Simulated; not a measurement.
Relaxed sheet of GeSO (a trial structure of the 1T type), cell area A = 8.710 Å²:

```xyz
3
Lattice="3.1713 0.0000 0.0000 -1.5856 2.7464 0.0000 0.0000 0.0000 32.0000" Properties=species:S:1:pos:R:3 pbc="T T F"
Ge    0.0000    0.0000   16.1680
O     0.0000    1.8309   17.1005
S     1.5856    0.9155   14.7315
```

Level of theory: DFT PBE+D3(BJ), scalar-relativistic, plane waves, PAW. Plane waves to 420 eV, a k mesh through Γ of 15×15×1 on the computed 3-atom cell and Gaussian smearing (0.02 eV); no spin polarisation. No periodic images along c.

Under strain along x with y held, atoms relaxed, stress positive in compression; ΔE is the free energy at this smearing, of which the stress is the derivative:

| strain (%) | σxx (N/m) | σyy (N/m) | ΔE (meV/cell) | thickness (Å) |
| --- | --- | --- | --- | --- |
| -2 | 2.143 | 0.965 | 11.18 | 2.390 |
| +2 | -1.653 | -0.839 | 9.36 | 2.350 |

Task: Which in-plane elastic constants follow from the stresses?

Result: Central differences over Δε = 0.04 give C11 = 94.9 N/m from the stress along the strain and C12 = 45.1 N/m from the stress across it. The sheet is hexagonal, so C22 = C11: Poisson's ratio is C12/C11 = 0.48, Young's modulus (C11² − C12²)/C11 = 73 N/m and the shear modulus (C11 − C12)/2 = 24.9 N/m.

Task: Do the energies agree?

Result: The second difference [ΔE(−ε) + ΔE(+ε)]/(A·ε²) = (11.18 + 9.36) meV/(8.710 Å² × 0.0004) × 16.02 N/m per eV/Å² = 94.4 N/m should equal C11 = 94.9 N/m; they differ by 0.5 %, so the two routes agree. The stress in compression and in tension differ in size because of the third-order constants.

Task: The unstrained thickness between the outer atoms is 2.369 Å. How does it respond?

Result: d ln t/dε = (2.350 − 2.390)/(2.369 × 0.04) = -0.42: the sheet thins as it is stretched, as its bonds turn towards the plane.

Wall-clock times with 3 atoms in the input, where recorded: PBE+D3(BJ) cell relaxation, 55 s; PBE+D3(BJ) relaxation (3 runs), 3.6 to 4.8 min each. They ran on one thread (processor not recorded). Each time covers all that its run computed. The program was a development build.
